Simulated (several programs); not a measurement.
**Many methods on one cell: CaFCl (Janus 2H monolayer)**

CaFCl as a Janus 2H monolayer, relaxed with r2SCAN in the unnamed code, was computed with several methods. In-plane lattice: a = 3.631 Å, b = 3.631 Å, γ = 120.0°; thickness between the outer nuclei 2.80 Å. Around Ca lie 3 F at 2.35 Å and 3 Cl at 2.72 Å; around F lie 3 Ca at 2.35 Å and 1 Cl at 2.80 Å; around Cl lie 3 Ca at 2.72 Å and 1 F at 2.80 Å. No spin polarisation. The prototype was imposed, so other structures may be more stable.

```
CELL_PARAMETERS angstrom
3.63132 0.00000 0.00000
-1.81566 3.14482 0.00000
0.00000 0.00000 29.96617
ATOMIC_POSITIONS crystal
Ca 0.33333 0.66667 0.30777
F 0.66667 0.33333 0.34339
Cl 0.66667 0.33333 0.24986
```
Periodic in the plane only; c spans the vacuum.

Gaps and times are for a single point on this cell. Times are rough, from shared hosts (AMD EPYC 9R45 96-Core Processor; Arm Neoverse V1), and each method has its own mesh and cell size. PM6 (MOPAC), PM7 (MOPAC), GFN1-xTB (tblite), GFN2-xTB (tblite) treat a cluster of cells at its zone centre, which samples few k points: where these miss a band edge, the gap comes out too large for that reason alone. Gaps from k meshes are read at a limited set of points (mesh, symmetry points, PBE's band edges), so each method's own least gap may be somewhat smaller. xTB and the PM methods were fitted mostly to molecules, and can miss a solid's gap by electronvolts. Minimal bases can be far off for gaps. Times of the plane-wave ladder aren't listed, since it ran on unlike processors and cards. GLLB-SC's gap includes the derivative discontinuity. d marks a direct gap, i an indirect one (no mark: not told apart), a dash a value that wasn't computed or didn't pass its checks.

```
                              method              kind  gap (eV)  atoms computed  processor time
                         PM6 (MOPAC)    semi-empirical      8.68         cluster               –
                         PM7 (MOPAC)    semi-empirical      5.96         cluster               –
                   GFN1-xTB (tblite)     tight binding      2.78         cluster               –
                   GFN2-xTB (tblite)     tight binding      2.97         cluster               –
light PBE (260 eV and a coarse mesh)  light plane-wave    4.59 d               3           3.9 s
                                 LDA         semilocal    4.40 d               3               –
              PBE/single zeta (GPAW)       small basis    4.58 i               3               –
                                 PBE         semilocal    4.63 d               3               –
                              r2SCAN         semilocal    5.18 i               3               –
                      GLLB-SC (GPAW)   model potential      8.52               3               –
                               HSE06            hybrid    5.83 d               3               –
                             LC-ωPBE            hybrid   10.53 d               3               –
                                PBE0            hybrid    6.55 d               3               –
                        Hartree-Fock    exact exchange   10.73 d               3               –
```

Against HSE06 (5.83 eV) and with closed or daggered gaps left aside, the nearest gap at the points sampled is that of PM7 (MOPAC) (+0.13 eV) and the farthest that of Hartree-Fock (+4.90 eV). HSE06 is only a yardstick of convenience: for gaps this wide it usually falls short of measured ones, so a larger value can be the better one.
